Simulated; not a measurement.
## V started on a Si site in 1T monolayer SiS2, 12 atoms, charge 0

A calculation with the program (PAW, plane waves); the settings stand in the input.

Input:

```yaml
crystal:
  lattice:
    - [6.528570, 0.000000, 0.000000]
    - [-3.264284, 5.653906, 0.000000]
    - [0.000000, 0.000000, 18.000000]
  atoms:
    - { symbol: Si, position: [0.012908, 0.012207, 0.500640] }
    - { symbol: Si, position: [0.007394, 0.506638, 0.504772] }
    - { symbol: Si, position: [0.494368, 0.008152, 0.495889] }
    - { symbol: V, position: [0.499685, 0.491678, 0.496122], spin: 3 }
    - { symbol: S, position: [0.176783, 0.326689, 0.573073] }
    - { symbol: S, position: [0.176759, 0.840444, 0.573351] }
    - { symbol: S, position: [0.669931, 0.337357, 0.574500] }
    - { symbol: S, position: [0.658550, 0.816908, 0.575036] }
    - { symbol: S, position: [0.335728, 0.169039, 0.428297] }
    - { symbol: S, position: [0.324929, 0.669271, 0.427150] }
    - { symbol: S, position: [0.837672, 0.174403, 0.426105] }
    - { symbol: S, position: [0.837430, 0.681645, 0.421137] }
kpoints:
  mp_grid: { grid: [2, 2, 1] }
hamiltonian:
  xc: pbesol
magnetization:
  spin_polarized: true
scf:
  occupations: { method: fermi_dirac, width: 0.01 }
  max_iter: 9
output:
  forces: true
  eigenvalues: true
  stress: true
```

Launch command:

```sh
dft run in.yaml --threads 7 --pin off --max-ram 13300MiB --runs-dir r --events-out ev --progress --plain
```

The end of the output:

```
SCF iter   2: F=—  HF=-11836.149798 eV  |F-HF|=—  |Δ(HF+E_count)|=    2.69e0  Δρ=1.66e-2 (↑1.59e-2 ↓1.66e-2)  dr2=1.94e0  dr2_m=1.19e0  M=1.000 μB ∫|m|=1.459 μB  β_m=0.44  ethr=3.10e-3  ⟨swp⟩=2.8  Hψ=839  notcnv=0  defer=50
SCF iter   3: F=—  HF=-11835.799090 eV  |F-HF|=—  |Δ(HF+E_count)|=   3.51e-1  Δρ=9.12e-3 (↑9.12e-3 ↓5.78e-3)  dr2=2.92e-1  dr2_m=2.73e-1  M=1.002 μB ∫|m|=1.455 μB  β_m=0.48  ethr=2.66e-3  ⟨swp⟩=3.0  Hψ=687  notcnv=0  defer=50
SCF iter   4: F=—  HF=-11835.699404 eV  |F-HF|=—  |Δ(HF+E_count)|=   9.97e-2  Δρ=2.34e-3 (↑1.54e-3 ↓2.34e-3)  dr2=3.10e-2  dr2_m=1.74e-2  M=1.001 μB ∫|m|=1.474 μB  β_m=0.58  ethr=4.00e-4  ⟨swp⟩=3.5  Hψ=827  notcnv=0  defer=52
SCF iter   5: F=—  HF=-11835.709970 eV  |F-HF|=—  |Δ(HF+E_count)|=   1.06e-2  Δρ=4.15e-4 (↑4.15e-4 ↓3.28e-4)  dr2=3.70e-3  dr2_m=3.39e-4  M=1.000 μB ∫|m|=1.450 μB  β_m=0.59  ethr=4.24e-5  ⟨swp⟩=4.4  Hψ=880  notcnv=0  defer=52
SCF iter   6: F=—  HF=-11835.709878 eV  |F-HF|=—  |Δ(HF+E_count)|=   9.24e-5  Δρ=1.94e-4 (↑1.94e-4 ↓1.63e-4)  dr2=2.66e-3  dr2_m=3.15e-5  M=1.000 μB ∫|m|=1.455 μB  β_m=0.54  ethr=5.07e-6  ⟨swp⟩=3.6  Hψ=780  notcnv=0  defer=52
SCF iter   7: F=—  HF=-11835.709723 eV  |F-HF|=—  |Δ(HF+E_count)|=   1.55e-4  Δρ=1.03e-4 (↑1.03e-4 ↓9.21e-5)  dr2=4.37e-4  dr2_m=1.47e-5  M=1.000 μB ∫|m|=1.455 μB  β_m=0.52  ethr=3.65e-6  ⟨swp⟩=18.2  Hψ=3087  notcnv=0
SCF iter   8: F=—  HF=-11835.709751 eV  |F-HF|=—  |Δ(HF+E_count)|=   2.79e-5  Δρ=6.51e-5 (↑6.51e-5 ↓3.75e-5)  dr2=3.78e-5  dr2_m=9.25e-6  M=1.000 μB ∫|m|=1.454 μB  β_m=0.61  ethr=5.99e-7  ⟨swp⟩=7.5  Hψ=2017  notcnv=0
SCF iter   9: F=—  HF=-11835.709785 eV  |F-HF|=—  |Δ(HF+E_count)|=   3.44e-5  Δρ=2.50e-5 (↑2.50e-5 ↓1.02e-5)  dr2=7.78e-6  dr2_m=1.09e-6  M=1.000 μB ∫|m|=1.454 μB  β_m=0.73  ethr=5.17e-8  ⟨swp⟩=6.4  Hψ=1535  notcnv=0
Error: did not converge after 9 iterations: dr2 = 7.78e-6 (threshold 1.00e-7), under the density mixer `msr1`, which `scf.mixing.algorithm: auto` chose by the deck's other keys (type `scf.mixing.algorithm: msr1` to keep it); raise `scf.max_iter`, which need not help a stalled SCF, or adjust the mixing (`scf.mixing`) or, under a smearing, its width (`scf.occupations.width`, in either direction: ano
```

The calculation stopped without meeting its thresholds.

Time and hardware: the PBEsol single point behind this (12 atoms in its input) lasted 3.1 s of wall time on 7 threads of Arm Neoverse V2. The host was shared with other jobs. The program was a development build.
